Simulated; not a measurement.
# MnPd (P4/mmm): Heisenberg exchange couplings in Python

The task is the Heisenberg exchange couplings, for MnPd (P4/mmm).

Computed with an electronic-structure code, driven from Python. Level of theory: DFT PBEsol, plane waves, PAW.

## 1. Starting point

It takes space group P4/mmm (No. 123, tetragonal). The conventional cell has a = 2.877 Å, b = 2.877 Å, c = 3.585 Å, α = 90.00°, β = 90.00°, γ = 90.00°. Around Mn (site symmetry 4/mmm) lie 8 Pd at 2.71 Å and 4 Mn at 2.88 Å. Around Pd (site symmetry 4/mmm) lie 8 Mn at 2.71 Å and 4 Pd at 2.88 Å.

The script reads mnpd.xyz:

```xyz
2
Lattice="2.877 0.0 0.0 0.0 2.877 0.0 0.0 0.0 3.585" Properties=species:S:1:pos:R:3:initial_magmoms:R:1 pbc="T T T"
Mn    0.00000000    0.00000000    0.00000000  2.80
Pd    1.43850000    1.43850000    1.79250000  0.00
```

## 2. The code

Contents of jij_mnpd.py:

```python
import warnings

import dft as az
import numpy as np


def main() -> None:
    warnings.simplefilter("ignore", az.DeckWarning)

    mnpd = az.Crystal.from_extxyz("mnpd.xyz")

    calc = (
        mnpd.calculation()
        .functional("PBEsol")
        .basis(420)
        .kpoints(10, 10, 8)
        .occupations("gaussian", width=0.15)
        .spin("collinear")
        .scf(tolerance=1e-07)
        .eigenstates(nscf_kmesh=(8, 8, 6))
        .exchange_couplings(magnetic=["Mn"])
    )
    couplings = calc.run(threads=1).exchange_couplings().to_plain()
    for atom in couplings["atoms"]:
        print(atom["site"]["symbol"], atom["role"], "moment", round(atom["moment_mub"], 3), "muB")
    shells = {}
    for pair in couplings["pairs"]:
        key = (pair["site"], pair["partner"], round(float(np.linalg.norm(pair["displacement_ang"])), 2))
        shells.setdefault(key, []).append(1000 * pair["coupling_ev"])
    print("site partner distance (A)  count  mean J (meV)")
    for (i, j, d), values in sorted(shells.items(), key=lambda item: item[0][2])[:6]:
        print(f"{i:4d} {j:7d} {d:12.2f} {len(values):6d} {np.mean(values):13.3f}")
    print("mean-field order:", couplings["mean_field_order"])


if __name__ == "__main__":
    main()
```

## 3. What the engine is handed

The package turns the script's settings into the engine's input:

```yaml
crystal:
  lattice:
    - [2.877, 0.0, 0.0]
    - [0.0, 2.877, 0.0]
    - [0.0, 0.0, 3.585]
  atoms:
    - { symbol: Mn, position: [0.0, 0.0, 0.0], spin: 2.8 }
    - { symbol: Pd, position: [0.5, 0.5, 0.5], spin: 0.0 }
basis:
  ecutwfc: 420.0
kpoints:
  mp_grid:
    grid: [10, 10, 8]
hamiltonian:
  xc: pbesol
magnetization:
  spin_polarized: true
scf:
  convergence:
    dr2_threshold: 1.0e-07
  occupations:
    method: gaussian
    width: 0.15
output:
  eigenstates:
    nscf_kmesh:
      grid: [8, 8, 6]
    exchange_couplings:
      magnetic:
        - { species: Mn }
```

## 4. Running it

The run is started by

```sh
python jij_mnpd.py
```

Standard output:

```text
Mn magnetic moment 4.239 muB
Pd relaxed moment 0.085 muB
site partner distance (A)  count  mean J (meV)
   0       0         2.88      4       -27.588
   0       0         3.58      2        17.576
   0       0         4.07      4         0.772
   0       0         4.60      8        -2.363
   0       0         5.42      8         0.029
   0       0         5.75      4         2.808
mean-field order: {'temperature_k': 1638.9958124281836, 'q_frac': [-0.5, -0.5, 0.0]}
```

Wall time 49 s (1 thread of Arm Neoverse V1, shared host); peak memory 0.89 GiB.

## 5. What the engine kept of the run

The report of the run holds:

```tsv
item	value
SCF cycles in all	13
k-points solved	105
plane waves	575
bands	22
valence electrons	33
free energy (eV)	-10775.51882
Fermi level (eV)	17.284
```

## 6. Results

```
              quantity                                value
           free energy  -10775.5188 eV (-5387.7594 eV/atom)
       gap on the mesh                                 none
moment, net / absolute              4.34 / 4.41 μB per cell
```

**Reading.** Filled and empty levels meet on the mesh: no gap at this level. Caveats:
- The mesh is modest for a metal, so energies can be off by several to tens of meV an atom and pressures by half a GPa or more; differences at equal mesh fare better.
- The couplings are those of E = -sum over i != j of J_ij e_i.e_j for unit vectors, so J > 0 favours parallel moments. Couplings oscillate with the k-mesh and hold for small turns from this magnetic state; mean-field temperatures overestimate ordering, and where the couplings favour a wavevector other than zero the state started from isn't the stable order.
